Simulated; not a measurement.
ZnTe₃P₂Pt: from a coarse screen to converged energies

Level of theory: DFT PBE, scalar-relativistic, plane waves, PAW. Each cell gets a short relaxation within its symmetry: 420 eV, a coarse mesh through Γ, smearing of 0.2 eV, at most 16 steps to 0.08 eV/Å and 0.8 GPa. No spin polarisation. Energies are free energies per atom, good to about 0.1 eV/atom between metallic cells, end volumes are rough, and groups of ends are read at 0.1 Å.

The best distinct ends for ZnTe₃P₂Pt, in the order of the screen (coordination counts P or Te atoms around Pt and Zn (for each partner element, those within 1.25 times its shortest distance or 1.15 times the sum of covalent radii, where it is the nearest in units of that sum or under 1.3; a plus sign parts groups by distance over the sum of covalent radii)):

| cell | form | sites | coordination | k mesh | V (Å³/atom) | ΔF (meV/atom) |
| --- | --- | --- | --- | --- | --- | --- |
| 1 | P4/mmm | Zn 1c; Te 2g, 1d; P 2h; Pt 1b | Zn 2, Pt 6 | 4×4×2 | 23.9 | 0 |
| 2 | R-3m | Zn 3a; Te 9e; P 6c; Pt 3b | Zn 2, Pt 6 | 3×3×3 | 25.5 | 171 |
| 3 | P4mm | Zn 1b; Te 2c, 1b; P 1a, 1a; Pt 1a | Zn 5, Pt 2+4 | 3×3×3 | 25.0 | 187 |

Each was then relaxed again at the same cutoff on a converged mesh (about 0.25 Å⁻¹ or finer for metals, 0.3 Å⁻¹ for insulators) with narrower smearing and tight tolerances.

**Question.** Does the order hold, and how far do the energies move?

**Answer.** The order holds; relative to cell 1, the largest shift is 12 meV/atom, for cell 3.

```csv
cell,k mesh,smearing (eV),V (Å³/atom),ΔE (meV/atom),shift from the screen (meV/atom),gap on mesh (eV)
1,8×8×4,0.10,23.8,0,0,0.00
2,6×6×6,0.10,25.5,175,4,0.00
3,6×6×4,0.10,24.9,198,11,0.00
```

Energies count from cell 1; meshes are those of each computed cell. The screen's values are free energies at wide smearing, which favour metallic cells; the refined ones are extrapolated to zero smearing.

Even the lowest cell shown lies +0.05 eV/atom against the elements' standard structures at this level. For metals, differences of a few meV/atom aren't resolved. Spin–orbit coupling, which can matter for Pt and Te, is left out. Some structure types and database cells were kept out of the candidates from the start, so a known form may be missing.

Run times: 6 of the runs behind this (PBE cell relaxation; inputs of 7 atoms) needed 1.9 to 5.7 min of wall time each (median 2.7 min), on one thread of Intel Xeon at 2.5 GHz (Skylake/Cascade Lake). Launch command: `dft run input.yaml --threads 1 --pin off --max-ram 2560MiB --backend cpu --events-out ev --progress --plain --runs-dir out`. The hosts were shared, and the program was a development build.
